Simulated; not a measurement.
Relaxing Ca3Ge

The calculation used DFT PBE, scalar-relativistic, plane waves, PAW. Cutoff 420 eV, Γ-centred k mesh, Gaussian smearing, no spin polarisation in the final step.

Ca3Ge was placed on the Li3N structure type (P6/mmm, No. 191), with Ge in place of N, Ca in place of Li, at a guessed volume.

```
CELL_PARAMETERS angstrom
4.89438 0.00000 0.00000
-2.44719 4.23866 0.00000
0.00000 0.00000 5.16551
ATOMIC_POSITIONS crystal
Ca 0.00000 0.00000 0.50000
Ca 0.33333 0.66667 0.00000
Ca 0.66667 0.33333 0.00000
Ge 0.00000 0.00000 0.00000
```

Cell and atoms relax at zero pressure; the relaxation can't lower the symmetry of the start. After a coarse first stage the cell is made exact in the group found at 0.06 Å.

The zero of energy is the elements' standard structures at the same level; no fitted shifts are applied.

(1) What does it relax into?

(2) What are its volume, energy, density and gap?

## Answers

(1) It keeps P6/mmm (No. 191). The result has the Li3N structure. Conventional cell: a = 5.442 Å, c = 5.820 Å. Around Ca on Wyckoff site b (1 atom of the primitive cell) lie 2 Ge at 2.91 Å; Ca on Wyckoff site c (2 atoms of the primitive cell) has 3 Ca at 3.14 Å and 3 Ge at 3.14 Å; around Ge lie 2 Ca at 2.91 Å and 6 Ca at 3.14 Å.

```cif
data_structure
_symmetry_space_group_name_H-M 'P6/mmm'
_symmetry_Int_Tables_number 191
_cell_length_a 5.4417
_cell_length_b 5.4417
_cell_length_c 5.8201
_cell_angle_alpha 90.000
_cell_angle_beta 90.000
_cell_angle_gamma 120.000
_cell_volume 149.25
loop_
_atom_site_label
_atom_site_type_symbol
_atom_site_symmetry_multiplicity
_atom_site_Wyckoff_symbol
_atom_site_fract_x
_atom_site_fract_y
_atom_site_fract_z
_atom_site_occupancy
Ca1 Ca 1 b 0.00000 0.00000 0.50000 1
Ca2 Ca 2 c 0.33333 0.66667 0.00000 1
Ge1 Ge 1 a 0.00000 0.00000 0.00000 1
```

(2) The volume per atom is 37.31 Å³ and the density is 2.15 g/cm³. The energy over the elements is -0.16 eV/atom and the gap on the 12×12×8 mesh is 0 eV (a metal).

The final run used a 12×12×8 mesh on its 4-atom cell and 0.10 eV smearing. For metals, differences of a few meV/atom aren't resolved. Symmetry constrained the relaxation, so the result can be a saddle point. The steps took of the order of 120 core-seconds in all.

Cost: 3 runs of about 1.9 core-minutes in all, on Arm Neoverse V2 (shared hosts).